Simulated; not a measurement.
What a trial cell of KMgH3 relaxes into

Theory: DFT PBE, scalar-relativistic, plane waves, PAW.

KMgH3 was placed on the hexagonal perovskite (2H) structure type (P6_3/mmc, No. 194), with K in place of Ba, Mg in place of Ni, H in place of O, at a guessed volume.

The final relaxation ran on this input, with the default PAW datasets:

```yaml
crystal:
  lattice:
    - [5.8845033431, 0.0, 0.0]
    - [-2.9422516715, 5.0961293838, 0.0]
    - [0.0, 0.0, 5.20778595]
  atoms:
    - { symbol: K, position: [0.3333333333, 0.6666666667, 0.75] }
    - { symbol: K, position: [0.6666666667, 0.3333333333, 0.25] }
    - { symbol: Mg, position: [0.0, 0.0, 0.5] }
    - { symbol: Mg, position: [0.0, 0.0, 0.0] }
    - { symbol: H, position: [0.1468458661, 0.2936917322, 0.25] }
    - { symbol: H, position: [0.8531541339, 0.1468458661, 0.75] }
    - { symbol: H, position: [0.8531541339, 0.7063082678, 0.75] }
    - { symbol: H, position: [0.1468458661, 0.8531541339, 0.25] }
    - { symbol: H, position: [0.7063082678, 0.8531541339, 0.25] }
    - { symbol: H, position: [0.2936917322, 0.1468458661, 0.75] }
basis:
  ecutwfc: 420
kpoints:
  mp_grid: { grid: [6, 6, 6] }
hamiltonian:
  xc: pbe
scf:
  occupations: { method: gaussian, width: 0.02 }
output:
  forces: true
  stress: true
  eigenvalues: true
relax:
  adjacent_minimum: "off"
  f_tol: 0.01
  max_steps: 80
  cell: { stress_tol: 0.05 }
```

Launched as:

```bash
dft run input.yaml --threads 1 --pin off --max-ram 2560MiB --backend cpu --events-out ev --progress --plain --runs-dir out
```

It took 51 s on 1 thread of Arm Neoverse N1, with other jobs on the host, peak memory 0.43 GiB.

The program printed at the end:

```
SCF converged after 4 iterations
Free energy (F): -7020.441560 eV
Harris-Foulkes:  -7020.441560 eV  (|F-HF|=1.62e-10)
Internal energy: -7020.441560 eV  (E = F + TS)
E sigma→0 (E₀):  -7020.441560 eV
Fermi energy:    3.446023 eV
--- Per-component energies (eV) ---
  E_band       = -1002.909991
  E_kinetic    = 741.360385
  E_local      = -5138.117703  (includes V_loc(G=0)·N_el)
  E_nonlocal   = 223.460487
  E_hartree    = 1880.509085
  E_xc         = -383.401073
  E_vxc        = -475.652202  (∫ρ·V_xc dr)
  E_paw        = -2150.157651  (= ΣΔE_a)
  E_vpaw       = -114.971840  (= ΣTr[D̂ρ^β])
  E_aug_tail   = -0.007249  (compensation charges beyond the density's cutoff)
  E_ewald      = -2194.087840
  E_smearing   =  0.000000  (= −TS)
  E_closure    =  0.000000  (closes the sum)
  Σ components = -7020.441560   (vs F -7020.441560, Δ=0.00e0)
--- Forces (eV/Å), atoms counted from 1 ---
  atom   1  K      0.00000000     0.00000000     0.00000000
  atom   2  K      0.00000000     0.00000000     0.00000000
  atom   3  Mg     0.00000000     0.00000000     0.00000000
  atom   4  Mg     0.00000000     0.00000000     0.00000000
  atom   5  H      0.00000000     0.00181860     0.00000000
  atom   6  H     -0.00157495     0.00090930     0.00000000
  atom   7  H      0.00000000    -0.00181860     0.00000000
  atom   8  H      0.00157495    -0.00090930     0.00000000
  atom   9  H     -0.00157495    -0.00090930     0.00000000
  atom  10  H      0.00157495     0.00090930     0.00000000
  max |Σ_I F_I| component: 4.34e-18 eV/Å
--- Stress (GPa, compression-positive) ---
        0.014132       0.000000       0.000000
        0.000000       0.014132       0.000000
        0.000000       0.000000       0.031072
  P = ⅓ Tr σ = 0.0198 GPa (0.198 kbar)
--- Relaxed structure (3 steps of the walk, 3 accepted, 1 SCFs on fresh bases) ---
  F+E_penalty+E_count = -7020.44156036 eV   max|allowed force component| = 1.819e-3 eV/Å   (the final SCF, on the basis selected at the relaxed cell)
  cell:  # Å, volume = 156.9648 Å³
    - [5.898182, 0.000000, 0.0]
    - [-2.949091, 5.107975, 0.0]
    - [0.0, 0.0, 5.209971]
  atoms:
    - { symbol: K, position: [0.333333, 0.666667, 0.750000] }
    - { symbol: K, position: [0.666667, 0.333333, 0.250000] }
    - { symbol: Mg, position: [0.000000, 0.000000, 0.500000] }
    - { symbol: Mg, position: [0.000000, 0.000000, 0.000000] }
    - { symbol: H, position: [0.146389, 0.292778, 0.250000] }
    - { symbol: H, position: [0.853611, 0.146389, 0.750000] }
    - { symbol: H, position: [0.853611, 0.707222, 0.750000] }
    - { symbol: H, position: [0.146389, 0.853611, 0.250000] }
    - { symbol: H, position: [0.707222, 0.853611, 0.250000] }
    - { symbol: H, position: [0.292778, 0.146389, 0.750000] }
```

Absolute energies hang on the potentials; compare differences alone.

The result has space group P6_3/mmc (No. 194). K has 6 H at 2.96 Å and 6 H at 3.23 Å (next Mg at 3.65 Å); around Mg lie 6 H at 1.98 Å and 2 Mg at 2.60 Å; H is coordinated by 2 Mg at 1.98 Å.

Against the elements it lies at -0.204 eV/atom. Energies over the elements count from the elements' standard structures at the same level (H₂ as a molecule), with no empirical corrections.

Symmetry constrained the relaxation, so the result can be a saddle point.